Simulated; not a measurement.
**GaBi: zone-centre modes**

The calculation used an electronic-structure code, DFT PBE, scalar-relativistic, plane waves, PAW. Plane waves to 420 eV; Γ-centred k mesh 16×16×12; Fermi-Dirac smearing of 0.15 eV. No spin polarisation. Phonons by linear response, acoustic sum rule imposed.

Relaxed structure:
```yaml
crystal:
  lattice:
    - [3.41923, 0.00000, 0.00000]
    - [0.00000, 3.41923, 0.00000]
    - [0.00000, 0.00000, 4.58741]
  atoms:
    - { symbol: Ga, position: [0.50000, 0.50000, 0.50000] }
    - { symbol: Bi, position: [0.00000, 0.00000, 0.00000] }
```

The structure comes from a generated guess, relaxed at this level; another structure or a mixture of phases may lie lower. In a metal, frequencies depend on the k mesh and the smearing, soft modes most. Spin–orbit coupling is left out, which matters for heavy elements.

Q: Is this structure stable against zone-centre distortions?

A: Yes, at Γ: no optical mode is imaginary. Strains and other wave vectors aren't tested by this run.

Q: List the optical modes at Γ (i marks imaginary ones).

A:
```
frequency (THz)  degeneracy
           1.18           2
           2.56           1
```

Cost: the PBE phonon run behind this took 3.5 min on one thread of Arm Neoverse V2, with a peak memory of 1.7 GiB. Launch command: `dft run input.yaml --threads 1 --pin off --max-ram 2560MiB --backend cpu --events-out ev --progress --plain --runs-dir out`. The host was shared with other jobs. The program was a development build.
